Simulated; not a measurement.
Theory: DFT PBE, scalar-relativistic, plane waves, PAW. Cutoff 420 eV, Γ-centred meshes of about 0.25 Å⁻¹ or finer for metals and 0.3 Å⁻¹ for insulators (2π included), Gaussian smearing. No spin polarisation.

A search for Sn₄Ge₃ relaxed 23 candidates briefly (structure types from databases with the species swapped, cells proposed by chemical analogy and random cells on Wyckoff sites, of up to 14 atoms) and refined the best few, then tested the leader with random kicks.

The zero of energy is the elements' standard structures at the same level; no fitted shifts are applied. The references include grey tin.

Question: Which structure came out lowest?

Answer: Space group R-3m (No. 166), trigonal, a = 4.139 Å, c = 35.660 Å. Around Sn on its first site lie 3 Ge at 2.84 Å and 3 Sn at 3.19 Å; Sn on its second site is surrounded by 6 Ge at 2.90–2.94 Å; Ge on a site of symmetry 3m has 6 Sn at 2.84–2.94 Å; Ge on a site of symmetry -3m has 6 Sn at 2.90 Å. It came from a cell proposed by chemical analogy (R-3m). The next of the refined candidates lies 29 meV/atom higher. Its energy over the elements is +0.14 eV/atom, and it has no gap on the mesh. Its phonons weren't computed. With its atoms moved at random it came back. 7 other screened cells within 0.15 eV/atom of the leader went unrefined.

Space group R-3m:H (No. 166). a = 4.139 Å, b = 4.139 Å, c = 35.660 Å, α = 90.00°, β = 90.00°, γ = 120.00°
| atom | site | symmetry | x | y | z |
| --- | --- | --- | --- | --- | --- |
| Sn | 6c | 3m | 0.3333 | 0.6667 | 0.8036 |
| Sn | 6c | 3m | 0.0000 | 0.0000 | 0.7126 |
| Ge | 6c | 3m | 0.6667 | 0.3333 | 0.7606 |
| Ge | 3a | -3m | 0.0000 | 0.0000 | 0.0000 |

It is the lowest found for this formula, but the separate elements lie lower; larger cells weren't tried. The runs of the search kept here took about 200 CPU minutes on AMD EPYC 9R45 96-Core Processor (Zen 5), a shared host. Some candidate types were left out of the draw beforehand, so a known form may be missing.
